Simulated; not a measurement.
**Guessed and relaxed cells of Nb3WC4**

This trial cell of Nb3WC4 was written down by chemical analogy (P6_3/mmc, No. 194). Its size is a guess.

start.cif

```cif
data_structure
_symmetry_space_group_name_H-M 'P6_3/mmc'
_symmetry_Int_Tables_number 194
_cell_length_a 3.2262
_cell_length_b 3.2262
_cell_length_c 22.2061
_cell_angle_alpha 90.000
_cell_angle_beta 90.000
_cell_angle_gamma 120.000
_cell_volume 200.16
loop_
_atom_site_label
_atom_site_type_symbol
_atom_site_symmetry_multiplicity
_atom_site_Wyckoff_symbol
_atom_site_fract_x
_atom_site_fract_y
_atom_site_fract_z
_atom_site_occupancy
Nb1 Nb 2 a 0.00000 0.00000 0.50000 1
Nb2 Nb 4 f 0.33333 0.66667 0.37500 1
W1 W 2 d 0.66667 0.33333 0.25000 1
C1 C 4 f 0.33333 0.66667 0.56250 1
C2 C 4 e 0.00000 0.00000 0.31250 1
```

Computed with an electronic-structure code, DFT PBE, scalar-relativistic, plane waves, PAW. Cutoff 420 eV, Gaussian smearing, Γ-centred meshes. Cell and atoms relax first on a coarse mesh, the cell is then made exact in the group found at 0.06 to 0.08 Å, and last on a converged mesh; the steps can't lower the symmetry of their start. No spin polarisation.

end.cif

```cif
data_structure
_symmetry_space_group_name_H-M 'P6_3/mmc'
_symmetry_Int_Tables_number 194
_cell_length_a 3.1189
_cell_length_b 3.1189
_cell_length_c 20.9693
_cell_angle_alpha 90.000
_cell_angle_beta 90.000
_cell_angle_gamma 120.000
_cell_volume 176.65
loop_
_atom_site_label
_atom_site_type_symbol
_atom_site_symmetry_multiplicity
_atom_site_Wyckoff_symbol
_atom_site_fract_x
_atom_site_fract_y
_atom_site_fract_z
_atom_site_occupancy
Nb1 Nb 2 a 0.00000 0.00000 0.50000 1
Nb2 Nb 4 f 0.33333 0.66667 0.37659 1
W1 W 2 d 0.66667 0.33333 0.25000 1
C1 C 4 f 0.33333 0.66667 0.56335 1
C2 C 4 e 0.00000 0.00000 0.31072 1
```

The symmetry stays P6_3/mmc (No. 194). The volume per atom shrinks by 11.7 %, from 12.5 to 11.0 Å³. The shortest distance goes from 2.32 Å (Nb–C and W–C) to 2.20 Å (Nb–C).

```
Volume per atom                             : 11.04 Å³
Density                                     : 9.60 g/cm³
Energy over the elements                    : −0.37 eV/atom
Gap on the 12×12×2 mesh of the 16-atom cell : 0 eV (a metal)
```

The zero of energy is the elements' standard structures at the same level; no fitted shifts are applied. A negative formation energy is needed for stability but isn't enough: competing phases decide.

The last run used Gaussian smearing of 0.10 eV. These runs have no spin–orbit coupling, which can matter for W. The reference form of C is held partly by dispersion forces, which this level lacks. A structure relaxed within its symmetry needn't be a true minimum.

Wall-clock times with 16 atoms in the input, where recorded: PBE single point, 22 s; PBE cell relaxation (2 runs), 39 s to 2.2 min each. They ran on one thread of Arm Neoverse V2. Launch command: `dft run input.yaml --threads 1 --pin off --max-ram 2560MiB --backend cpu --events-out ev --progress --plain --runs-dir out`. Each time covers all that its run computed. The hosts were shared, so the times are rough. The program was a development build.
